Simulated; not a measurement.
Theory: DFT PBE, scalar-relativistic, plane waves, PAW. All cells share a 420 eV cutoff and Γ-centred k meshes spaced about 0.3 Å⁻¹ or finer (0.25 for metals, 2π included). No spin polarisation in the final relaxations.

Temperature and zero-point effects are left out. All come from trial cells, and lower structures may exist.

Task: These unrelaxed guesses for Cd4TeO3 are each relaxed within their symmetry. Order them by the energy at which they end, lowest first.
A.

```
Cd Te O
1.0
     3.85000    0.00000    0.00000
    -1.92500    3.33420    0.00000
     0.00000    0.00000   11.70000
Cd Te O
4 1 3
Direct
  0.33333 0.66667 0.45500
  0.33333 0.66667 0.91500
  0.00000 0.00000 0.68500
  0.00000 0.00000 0.22500
  0.00000 0.00000 0.00000
  0.33333 0.66667 0.27000
  0.33333 0.66667 0.73000
  0.00000 0.00000 0.50000
```

B.

```
Cd Te O
1.0
     5.32000    0.00000    0.00000
     0.00000    5.32000    0.00000
     0.00000    0.00000    5.32000
Cd Te O
4 1 3
Cartesian
  3.8836 3.8836 1.4364
  1.4364 3.8836 3.8836
  1.4364 1.4364 1.4364
  3.8836 1.4364 3.8836
  0.0000 0.0000 0.0000
  2.6600 0.0000 2.6600
  0.0000 2.6600 2.6600
  2.6600 2.6600 0.0000
```

C.

```
Cd Te O
1.0
    -2.85439    2.85439    5.20968
     2.85439   -2.85439    5.20968
     2.85439    2.85439   -5.20968
Cd Te O
4 1 3
Direct
  0.67017 0.09623 0.00000
  0.09623 0.67017 0.00000
  0.32983 0.32983 0.42606
  0.90377 0.90377 0.57394
  0.00000 0.00000 0.00000
  0.50000 0.50000 0.00000
  0.75000 0.25000 0.50000
  0.25000 0.75000 0.50000
```

D.

```
Cd Te O
1.0
     4.03817    0.00000    0.00000
     0.00000    5.49177    0.00000
     0.00000    0.00000    6.97033
Cd Te O
4 1 3
Direct
  0.00000 0.25565 0.00756
  0.50000 0.25329 0.49262
  0.00000 0.74435 0.00756
  0.50000 0.74671 0.49262
  0.50000 0.00000 0.83290
  0.00000 0.00000 0.33438
  0.00000 0.50000 0.66724
  0.50000 0.50000 0.16512
```

Result: C (ends in I-42m, 0 meV/atom), A (ends in P3m1, 25 meV/atom), B (ends in P-43m, 52 meV/atom), D (ends in Pmm2, 141 meV/atom).

These runs have no spin–orbit coupling, which can matter for Te. With atoms moved at random, I-42m, P3m1 and P-43m came back. Without a clear test, and held by symmetry: Pmm2.

Some candidate types were left out of the draw beforehand, so a known form may be missing.

Timing: 8 of the runs behind this (PBE cell relaxation; inputs of 8 atoms) took 6.5 s to 6.1 min of wall time each (median 52 s), on one thread of Intel Xeon 6975P-C (Granite Rapids). Launch command: `dft run input.yaml --threads 1 --pin off --max-ram 2560MiB --backend cpu --events-out ev --progress --plain --runs-dir out`. The hosts were shared, so the times are rough. The program was a development build.
